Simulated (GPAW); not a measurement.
# Au (Pm-3m) in GPAW: settings compared

Aim: see how the results for Au move with the level of theory and the settings. Levels: PBEsol+D3(BJ), PBEsol+D3(BJ)+ATM, PBEsol+D4. Tasks: relaxation of cell and atoms.

Program: GPAW 26.7.0. These are calculated values, not measurements. Logs are shortened: lines on timing, memory, paths and dates and some standing lists are left out, and cuts for length are marked. The log counts tension as positive stress, the text compression.

## 1. Starting point

Symmetry: Pm-3m, No. 221, cubic system. Conventional cell: a = 2.748 Å, b = 2.748 Å, c = 2.748 Å, α = 90.00°, β = 90.00°, γ = 90.00°. Around Au (site symmetry m-3m) lie 6 Au at 2.75 Å.

The cell was built by a generator and needn't be a form met in nature.

## 2. Relaxation of cell and atoms, PBEsol+D3(BJ)

Contents of run.py:

```python
from ase.calculators.mixing import SumCalculator
from ase.filters import FrechetCellFilter
from ase.io import read, write
from ase.optimize import BFGS
from dftd3.ase import DFTD3
from gpaw import GPAW, PW, setup_paths

setup_paths.insert(0, '.')

atoms = read('POSCAR')

calc = GPAW(mode=PW(600),
            xc='PBEsol',
            kpts={'size': (10, 10, 10), 'gamma': True},
            occupations={'name': 'fermi-dirac', 'width': 0.05},
            nbands=14,
            convergence={'density': 1e-05, 'forces': 0.0001},
            maxiter=150,
            txt='gpaw.txt')
atoms.calc = SumCalculator([calc, DFTD3(method='pbesol', damping='d3bj')])
opt = BFGS(FrechetCellFilter(atoms), trajectory='relax.traj', logfile='-')
done = opt.run(fmax=0.02, steps=60)
calc.write('gs.gpw')
write('result.traj', atoms)
print('Converged:', done)
print('Cell:', atoms.cell.cellpar().round(4))
print('Volume:', round(atoms.get_volume(), 4))
print(atoms.get_scaled_positions().round(5))
```

Contents of POSCAR:

```
Au
1.0
    2.7484100000      0.0000000000      0.0000000000
    0.0000000000      2.7484100000      0.0000000000
    0.0000000000      0.0000000000      2.7484100000
Au
1
Direct
    0.5000000000      0.5000000000      0.5000000000
```

Potentials or basis: PAW data sets generated in the run's folder for this functional, pw.

The run is started by

```bash
$ gpaw-setup -f PBEsol Au
$ OMP_NUM_THREADS=1 python run.py
```

gpaw.txt:

```text
__  _  _
 | _ |_)|_||  |
 |__||  | ||/\| - 26.7.0

Input parameters:
  mode=PW(ecut=600.0),
  convergence={'density': 1e-05, 'forces': 0.0001},
  kpts=MonkhorstPack(size=(10, 10, 10), gamma=True),
  maxiter=150,
  nbands=14,
  occupations=Occupations(name='fermi-dirac', width=0.05),
  xc=XC(name='PBEsol')

Diagonalizing LCAO Hamiltonian
Converting LCAO to pw mode
   .------.
  /|      |
 * |  Au  |
 | .------.
 |/      /
 *------*

Atoms  # Å, Bohr magnetons
|   | symbol |        x |        y |        z |    initial magnetic moments |
|---|--------|----------|----------|----------|-----------------------------|
| 0 |     Au | 1.374205 | 1.374205 | 1.374205 | ( 0.0000,  0.0000,  0.0000) |

Unit cell  # Å
| periodic |        x |        y |        z |  lengths |    angles |
|----------|----------|----------|----------|----------|-----------|
|      yes | 2.748410 | 0.000000 | 0.000000 | 2.748410 | 90.000000 |
|      yes | 0.000000 | 2.748410 | 0.000000 | 2.748410 | 90.000000 |
|      yes | 0.000000 | 0.000000 | 2.748410 | 2.748410 | 90.000000 |

Number of symmetries: 48
Symmetry operations  # r_c * U_cc + t_c -> r_c
|    | kind |            matrix            |
|----|------|------------------------------|
|  0 |  E   |  1, 0, 0,  0, 1, 0,  0, 0, 1 |
|  1 |  σ   |  1, 0, 0,  0, 1, 0,  0, 0,-1 |
|  2 |  σ   |  1, 0, 0,  0, 0, 1,  0, 1, 0 |
|  3 |  C4  |  1, 0, 0,  0, 0, 1,  0,-1, 0 |
|  4 |  C4  |  1, 0, 0,  0, 0,-1,  0, 1, 0 |
|  5 |  σ   |  1, 0, 0,  0, 0,-1,  0,-1, 0 |
|  6 |  σ   |  1, 0, 0,  0,-1, 0,  0, 0, 1 |
|  7 |  C2  |  1, 0, 0,  0,-1, 0,  0, 0,-1 |
|  8 |  σ   |  0, 1, 0,  1, 0, 0,  0, 0, 1 |
[... 199 lines left out ...]
No gap
No difference between direct/indirect transitions

Stress tensor  # eV/Ang^3
|        x |        y |        z |
|----------|----------|----------|
| 0.027379 | 0.000000 | 0.000000 |
| 0.000000 | 0.027379 | 0.000000 |
| 0.000000 | 0.000000 | 0.027379 |

Forces  # eV/Ang
|       x |        y |       z |
|---------|----------|---------|
| 0.00000 | -0.00000 | 0.00000 |  # Au   0

Interpolating wave functions to new cell

       Au

Atoms  # Å, Bohr magnetons
|   | symbol |        x |        y |        z |    initial magnetic moments |
|---|--------|----------|----------|----------|-----------------------------|
| 0 |     Au | 1.352885 | 1.352885 | 1.352885 | ( 0.0000,  0.0000,  0.0000) |

Unit cell  # Å
| periodic |         x |         y |        z |  lengths |    angles |
|----------|-----------|-----------|----------|----------|-----------|
|      yes |  2.705771 | -0.000000 | 0.000000 | 2.705771 | 90.000000 |
|      yes | -0.000000 |  2.705771 | 0.000000 | 2.705771 | 90.000000 |
|      yes |  0.000000 |  0.000000 | 2.705771 | 2.705771 | 90.000000 |

Number of symmetries: 48
Symmetry operations  # r_c * U_cc + t_c -> r_c
|    | kind |            matrix            |
|----|------|------------------------------|
|  0 |  E   |  1, 0, 0,  0, 1, 0,  0, 0, 1 |
|  1 |  σ   |  1, 0, 0,  0, 1, 0,  0, 0,-1 |
|  2 |  σ   |  1, 0, 0,  0, 0, 1,  0, 1, 0 |
|  3 |  C4  |  1, 0, 0,  0, 0, 1,  0,-1, 0 |
|  4 |  C4  |  1, 0, 0,  0, 0,-1,  0, 1, 0 |
|  5 |  σ   |  1, 0, 0,  0, 0,-1,  0,-1, 0 |
|  6 |  σ   |  1, 0, 0,  0,-1, 0,  0, 0, 1 |
|  7 |  C2  |  1, 0, 0,  0,-1, 0,  0, 0,-1 |
|  8 |  σ   |  0, 1, 0,  1, 0, 0,  0, 0, 1 |
[... 201 lines left out ...]
Stress tensor  # eV/Ang^3
|         x |         y |         z |
|-----------|-----------|-----------|
| -0.005393 |  0.000000 |  0.000000 |
|  0.000000 | -0.005393 |  0.000000 |
|  0.000000 |  0.000000 | -0.005393 |

Forces  # eV/Ang
|       x |       y |       z |
|---------|---------|---------|
| 0.00000 | 0.00000 | 0.00000 |  # Au   0

Interpolating wave functions to new cell

       Au

Atoms  # Å, Bohr magnetons
|   | symbol |        x |        y |        z |    initial magnetic moments |
|---|--------|----------|----------|----------|-----------------------------|
| 0 |     Au | 1.338384 | 1.338384 | 1.338384 | ( 0.0000,  0.0000,  0.0000) |

Unit cell  # Å
| periodic |         x |         y |         z |  lengths |    angles |
|----------|-----------|-----------|-----------|----------|-----------|
|      yes |  2.676769 | -0.000000 |  0.000000 | 2.676769 | 90.000000 |
|      yes | -0.000000 |  2.676769 | -0.000000 | 2.676769 | 90.000000 |
|      yes | -0.000000 | -0.000000 |  2.676769 | 2.676769 | 90.000000 |

Number of symmetries: 48
Symmetry operations  # r_c * U_cc + t_c -> r_c
|    | kind |            matrix            |
|----|------|------------------------------|
|  0 |  E   |  1, 0, 0,  0, 1, 0,  0, 0, 1 |
|  1 |  σ   |  1, 0, 0,  0, 1, 0,  0, 0,-1 |
|  2 |  σ   |  1, 0, 0,  0, 0, 1,  0, 1, 0 |
|  3 |  C4  |  1, 0, 0,  0, 0, 1,  0,-1, 0 |
|  4 |  C4  |  1, 0, 0,  0, 0,-1,  0, 1, 0 |
|  5 |  σ   |  1, 0, 0,  0, 0,-1,  0,-1, 0 |
|  6 |  σ   |  1, 0, 0,  0,-1, 0,  0, 0, 1 |
|  7 |  C2  |  1, 0, 0,  0,-1, 0,  0, 0,-1 |
|  8 |  σ   |  0, 1, 0,  1, 0, 0,  0, 0, 1 |
[... 201 lines left out ...]
Stress tensor  # eV/Ang^3
|         x |         y |         z |
|-----------|-----------|-----------|
| -0.033723 | -0.000000 | -0.000000 |
| -0.000000 | -0.033723 | -0.000000 |
| -0.000000 | -0.000000 | -0.033723 |

Forces  # eV/Ang
|        x |       y |       z |
|----------|---------|---------|
| -0.00000 | 0.00000 | 0.00000 |  # Au   0

Interpolating wave functions to new cell

       Au

Atoms  # Å, Bohr magnetons
|   | symbol |        x |        y |        z |    initial magnetic moments |
|---|--------|----------|----------|----------|-----------------------------|
| 0 |     Au | 1.340434 | 1.340434 | 1.340434 | ( 0.0000,  0.0000,  0.0000) |

Unit cell  # Å
| periodic |         x |         y |         z |  lengths |    angles |
|----------|-----------|-----------|-----------|----------|-----------|
|      yes |  2.680869 |  0.000000 |  0.000000 | 2.680869 | 90.000000 |
|      yes | -0.000000 |  2.680869 | -0.000000 | 2.680869 | 90.000000 |
|      yes | -0.000000 | -0.000000 |  2.680869 | 2.680869 | 90.000000 |

Number of symmetries: 48
Symmetry operations  # r_c * U_cc + t_c -> r_c
|    | kind |            matrix            |
|----|------|------------------------------|
|  0 |  E   |  1, 0, 0,  0, 1, 0,  0, 0, 1 |
|  1 |  σ   |  1, 0, 0,  0, 1, 0,  0, 0,-1 |
|  2 |  σ   |  1, 0, 0,  0, 0, 1,  0, 1, 0 |
|  3 |  C4  |  1, 0, 0,  0, 0, 1,  0,-1, 0 |
|  4 |  C4  |  1, 0, 0,  0, 0,-1,  0, 1, 0 |
|  5 |  σ   |  1, 0, 0,  0, 0,-1,  0,-1, 0 |
|  6 |  σ   |  1, 0, 0,  0,-1, 0,  0, 0, 1 |
|  7 |  C2  |  1, 0, 0,  0,-1, 0,  0, 0,-1 |
|  8 |  σ   |  0, 1, 0,  1, 0, 0,  0, 0, 1 |
[... 200 lines left out ...]
Stress tensor  # eV/Ang^3
|         x |         y |         z |
|-----------|-----------|-----------|
| -0.029282 |  0.000000 |  0.000000 |
|  0.000000 | -0.029282 | -0.000000 |
|  0.000000 | -0.000000 | -0.029282 |

Forces  # eV/Ang
|       x |       y |       z |
|---------|---------|---------|
| 0.00000 | 0.00000 | 0.00000 |  # Au   0

# Writing to gs.gpw (mode='')
```

It took 30 s on 1 thread of Arm Neoverse V1, shared host; peak memory 0.21 GiB.

Results:

```yaml
Free_energy: -4.0845 eV
Relaxed_volume: 19.27 Å³/atom
Relaxed_cell: a = 2.681 Å, b = 2.681 Å, c = 2.681 Å, α = 90.00°, β = 90.00°, γ = 90.00°
Space_group_after_relaxing_to_0.05_Å: Pm-3m (No. 221)
Energy_gained_by_relaxing: 42.3 meV/atom
Ionic_steps: 4
Pressure_after_relaxing: 0.0 GPa
Band_gap_on_the_k_mesh: none (metal or under the smearing width)
Dispersion_energy_per_atom: -0.554 eV
```

The path:
| step | energy change (eV) | largest force (eV/Å) | pressure (GPa) | volume (Å³) |
| --- | --- | --- | --- | --- |
| 1 | 0.0000 | 0.0000 | -8.45 | 20.76 |
| 2 | -0.0359 | 0.0000 | -3.61 | 19.81 |
| 3 | -0.0421 | 0.0000 | 0.62 | 19.18 |
| 4 | -0.0423 | 0.0000 | -0.05 | 19.27 |

Final structure:
```yaml
crystal:
  lattice:
    - [2.68087, 0.00000, 0.00000]
    - [0.00000, 2.68087, 0.00000]
    - [0.00000, 0.00000, 2.68087]
  atoms:
    - { symbol: Au, position: [0.50000, 0.50000, 0.50000] }
```

Levels at points of the mesh, in eV from the Fermi level:
| k point | band 3 | band 4 | band 5 | band 6 | band 7 | band 8 |
| --- | --- | --- | --- | --- | --- | --- |
| (0.00, 0.00, 0.00) | -6.10 | -1.40 | -1.40 | -1.40 | 14.66 | 14.66 |
| (0.50, 0.00, 0.00) | -3.03 | -3.03 | -1.24 | -0.82 | 2.44 | 17.56 |
| (0.50, 0.50, 0.00) | -2.74 | -2.74 | -0.10 | 3.83 | 3.83 | 7.18 |
| (0.50, 0.50, 0.50) | -5.33 | 0.01 | 0.01 | 8.89 | 8.89 | 8.89 |

Caveat: with this Au data set, volumes or pressures lay over 1.5 % or 2 GPa off other programs in two to four cells of ten; the real-space grid changes only in steps as the cell moves; pairwise dispersion overbinds metals, which lowers pressure and volume. Spin-orbit coupling is left out, which matters for the levels of Au.

## 3. Relaxation of cell and atoms, PBEsol+D3(BJ)+ATM

Edit run.py of step 2 so:

```diff
@@ -19,3 +19,3 @@
             txt='gpaw.txt')
-atoms.calc = SumCalculator([calc, DFTD3(method='pbesol', damping='d3bj')])
+atoms.calc = SumCalculator([calc, DFTD3(damping='d3bj', params_tweaks=dict(method='pbesol', atm=True))])
 opt = BFGS(FrechetCellFilter(atoms), trajectory='relax.traj', logfile='-')
```

POSCAR is that of step 2.

Potentials or basis: PAW data sets generated in the run's folder for this functional, pw.

The run is started by

```bash
$ gpaw-setup -f PBEsol Au
$ OMP_NUM_THREADS=1 python run.py
```

gpaw.txt:

```text
__  _  _
 | _ |_)|_||  |
 |__||  | ||/\| - 26.7.0

Input parameters:
  mode=PW(ecut=600.0),
  convergence={'density': 1e-05, 'forces': 0.0001},
  kpts=MonkhorstPack(size=(10, 10, 10), gamma=True),
  maxiter=150,
  nbands=14,
  occupations=Occupations(name='fermi-dirac', width=0.05),
  xc=XC(name='PBEsol')

Diagonalizing LCAO Hamiltonian
Converting LCAO to pw mode
   .------.
  /|      |
 * |  Au  |
 | .------.
 |/      /
 *------*

Atoms  # Å, Bohr magnetons
|   | symbol |        x |        y |        z |    initial magnetic moments |
|---|--------|----------|----------|----------|-----------------------------|
| 0 |     Au | 1.374205 | 1.374205 | 1.374205 | ( 0.0000,  0.0000,  0.0000) |

Unit cell  # Å
| periodic |        x |        y |        z |  lengths |    angles |
|----------|----------|----------|----------|----------|-----------|
|      yes | 2.748410 | 0.000000 | 0.000000 | 2.748410 | 90.000000 |
|      yes | 0.000000 | 2.748410 | 0.000000 | 2.748410 | 90.000000 |
|      yes | 0.000000 | 0.000000 | 2.748410 | 2.748410 | 90.000000 |

Number of symmetries: 48
Symmetry operations  # r_c * U_cc + t_c -> r_c
[... 482 lines left out ...]

Number of symmetries: 48
Symmetry operations  # r_c * U_cc + t_c -> r_c
|    | kind |            matrix            |
|----|------|------------------------------|
|  0 |  E   |  1, 0, 0,  0, 1, 0,  0, 0, 1 |
|  1 |  σ   |  1, 0, 0,  0, 1, 0,  0, 0,-1 |
|  2 |  σ   |  1, 0, 0,  0, 0, 1,  0, 1, 0 |
|  3 |  C4  |  1, 0, 0,  0, 0, 1,  0,-1, 0 |
|  4 |  C4  |  1, 0, 0,  0, 0,-1,  0, 1, 0 |
|  5 |  σ   |  1, 0, 0,  0, 0,-1,  0,-1, 0 |
|  6 |  σ   |  1, 0, 0,  0,-1, 0,  0, 0, 1 |
|  7 |  C2  |  1, 0, 0,  0,-1, 0,  0, 0,-1 |
|  8 |  σ   |  0, 1, 0,  1, 0, 0,  0, 0, 1 |
[... 201 lines left out ...]
Stress tensor  # eV/Ang^3
|         x |         y |         z |
|-----------|-----------|-----------|
| -0.025502 |  0.000000 |  0.000000 |
|  0.000000 | -0.025502 |  0.000000 |
|  0.000000 |  0.000000 | -0.025502 |

Forces  # eV/Ang
|        x |       y |       z |
|----------|---------|---------|
| -0.00000 | 0.00000 | 0.00000 |  # Au   0

Interpolating wave functions to new cell

       Au

Atoms  # Å, Bohr magnetons
|   | symbol |        x |        y |        z |    initial magnetic moments |
|---|--------|----------|----------|----------|-----------------------------|
| 0 |     Au | 1.343716 | 1.343716 | 1.343716 | ( 0.0000,  0.0000,  0.0000) |

Unit cell  # Å
| periodic |         x |        y |         z |  lengths |    angles |
|----------|-----------|----------|-----------|----------|-----------|
|      yes |  2.687432 | 0.000000 | -0.000000 | 2.687432 | 90.000000 |
|      yes |  0.000000 | 2.687432 | -0.000000 | 2.687432 | 90.000000 |
|      yes | -0.000000 | 0.000000 |  2.687432 | 2.687432 | 90.000000 |

Number of symmetries: 48
Symmetry operations  # r_c * U_cc + t_c -> r_c
|    | kind |            matrix            |
|----|------|------------------------------|
|  0 |  E   |  1, 0, 0,  0, 1, 0,  0, 0, 1 |
|  1 |  σ   |  1, 0, 0,  0, 1, 0,  0, 0,-1 |
|  2 |  σ   |  1, 0, 0,  0, 0, 1,  0, 1, 0 |
|  3 |  C4  |  1, 0, 0,  0, 0, 1,  0,-1, 0 |
|  4 |  C4  |  1, 0, 0,  0, 0,-1,  0, 1, 0 |
|  5 |  σ   |  1, 0, 0,  0, 0,-1,  0,-1, 0 |
|  6 |  σ   |  1, 0, 0,  0,-1, 0,  0, 0, 1 |
|  7 |  C2  |  1, 0, 0,  0,-1, 0,  0, 0,-1 |
|  8 |  σ   |  0, 1, 0,  1, 0, 0,  0, 0, 1 |
[... 200 lines left out ...]
Stress tensor  # eV/Ang^3
|         x |         y |         z |
|-----------|-----------|-----------|
| -0.022487 |  0.000000 |  0.000000 |
|  0.000000 | -0.022487 | -0.000000 |
|  0.000000 | -0.000000 | -0.022487 |

Forces  # eV/Ang
|       x |       y |        z |
|---------|---------|----------|
| 0.00000 | 0.00000 | -0.00000 |  # Au   0

# Writing to gs.gpw (mode='')
```

It took 31 s on 1 thread of Arm Neoverse V1, shared host; peak memory 0.21 GiB.

What came out:

| Quantity | Value |
| --- | --- |
| Free energy | -4.0175 eV |
| Relaxed volume | 19.41 Å³/atom |
| Relaxed cell | a = 2.687 Å, b = 2.687 Å, c = 2.687 Å, α = 90.00°, β = 90.00°, γ = 90.00° |
| Space group after relaxing (to 0.05 Å) | Pm-3m (No. 221) |
| Energy gained by relaxing | 33.8 meV/atom |
| Ionic steps | 4 |
| Pressure after relaxing | 0.0 GPa |
| Band gap on the k mesh | none (metal or under the smearing width) |
| Dispersion energy per atom | -0.483 eV |

Step by step:
| step | energy change (eV) | largest force (eV/Å) | pressure (GPa) | volume (Å³) |
| --- | --- | --- | --- | --- |
| 1 | 0.0000 | 0.0000 | -7.58 | 20.76 |
| 2 | -0.0288 | 0.0000 | -3.19 | 19.90 |
| 3 | -0.0337 | 0.0000 | 0.43 | 19.35 |
| 4 | -0.0338 | 0.0000 | -0.03 | 19.41 |

Final structure:
```cif
data_structure
_symmetry_space_group_name_H-M 'P 1'
_symmetry_Int_Tables_number 1
_cell_length_a 2.6874
_cell_length_b 2.6874
_cell_length_c 2.6874
_cell_angle_alpha 90.000
_cell_angle_beta 90.000
_cell_angle_gamma 90.000
_cell_volume 19.41
loop_
_atom_site_label
_atom_site_type_symbol
_atom_site_fract_x
_atom_site_fract_y
_atom_site_fract_z
_atom_site_occupancy
Au1 Au 0.50000 0.50000 0.50000 1
```

Caveat: with this Au data set, volumes or pressures lay over 1.5 % or 2 GPa off other programs in two to four cells of ten; the real-space grid changes only in steps as the cell moves; pairwise dispersion overbinds metals, which lowers pressure and volume.

## 4. Relaxation of cell and atoms, PBEsol+D4

Edit run.py of step 3 so:

```diff
@@ -4,3 +4,3 @@
 from ase.optimize import BFGS
-from dftd3.ase import DFTD3
+from dftd4.ase import DFTD4
 from gpaw import GPAW, PW, setup_paths
@@ -19,3 +19,3 @@
             txt='gpaw.txt')
-atoms.calc = SumCalculator([calc, DFTD3(damping='d3bj', params_tweaks=dict(method='pbesol', atm=True))])
+atoms.calc = SumCalculator([calc, DFTD4(method='pbesol')])
 opt = BFGS(FrechetCellFilter(atoms), trajectory='relax.traj', logfile='-')
```

POSCAR is that of step 3.

The run is started by

```bash
$ gpaw-setup -f PBEsol Au
$ OMP_NUM_THREADS=1 python run.py
```

Run time: 32 s. Hardware: 1 thread of Arm Neoverse V1, shared host; peak memory 0.21 GiB.

Results (log left out):

```yaml
Free_energy: -3.8843 eV
Relaxed_volume: 19.54 Å³/atom
Relaxed_cell: a = 2.693 Å, b = 2.693 Å, c = 2.693 Å, α = 90.00°, β = 90.00°, γ = 90.00°
Space_group_after_relaxing_to_0.05_Å: Pm-3m (No. 221)
Energy_gained_by_relaxing: 27.0 meV/atom
Ionic_steps: 4
Pressure_after_relaxing: 0.0 GPa
Band_gap_on_the_k_mesh: none (metal or under the smearing width)
Dispersion_energy_per_atom: -0.347 eV
```

Step by step:
```
step  energy change (eV)  largest force (eV/Å)  pressure (GPa)  volume (Å³)
   1              0.0000                0.0000           -6.79        20.76
   2             -0.0230                0.0000           -2.84        19.99
   3             -0.0270                0.0000            0.30        19.49
   4             -0.0270                0.0000           -0.02        19.54
```

Final structure:
```yaml
crystal:
  lattice:
    - [2.69330, 0.00000, 0.00000]
    - [0.00000, 2.69330, 0.00000]
    - [0.00000, 0.00000, 2.69330]
  atoms:
    - { symbol: Au, position: [0.50000, 0.50000, 0.50000] }
```

Levels at points of the mesh, in eV from the Fermi level:
```
           k point  band 1  band 2  band 3  band 4  band 5  band 6  band 7  band 8  band 9  band 10
(0.00, 0.00, 0.00)   -8.27   -5.99   -5.99   -1.39   -1.39   -1.39   14.57   14.57   14.57    19.31
(0.50, 0.00, 0.00)   -6.05   -5.55   -2.98   -2.98   -1.23   -0.75    2.38   17.52   19.82    20.27
(0.50, 0.50, 0.00)   -5.98   -5.16   -2.70   -2.70   -0.12    3.84    3.84    7.04   11.74    22.54
(0.50, 0.50, 0.50)   -5.23   -5.23   -5.23   -0.01   -0.01    8.82    8.82    8.82   10.38    13.31
```

Caveat: with this Au data set, volumes or pressures lay over 1.5 % or 2 GPa off other programs in two to four cells of ten; the real-space grid changes only in steps as the cell moves; pairwise dispersion overbinds metals, which lowers pressure and volume. The run has no spin-orbit coupling, so splittings on Au are missing.

## 5. The runs side by side

| level | gap on the mesh (eV) | pressure (GPa) | relaxed volume (Å³/atom) |
| --- | --- | --- | --- |
| PBEsol+D3(BJ) | none | 0.0 | 19.27 |
| PBEsol+D3(BJ)+ATM | none | 0.0 | 19.41 |
| PBEsol+D4 | none | 0.0 | 19.54 |

Alike in all rows: task relaxation of cell and atoms; potentials or basis PAW data sets generated in the run's folder for this functional, pw; no spin polarisation; cell relaxed; k mesh 10 × 10 × 10; cutoff (eV) 600; smearing fermi-dirac 0.05 eV.

Caveats: with this Au data set, volumes or pressures lay over 1.5 % or 2 GPa off other programs in two to four cells of ten; the real-space grid changes only in steps as the cell moves; pairwise dispersion overbinds metals, which lowers pressure and volume.

Absolute energies hang on the potentials; compare differences alone.
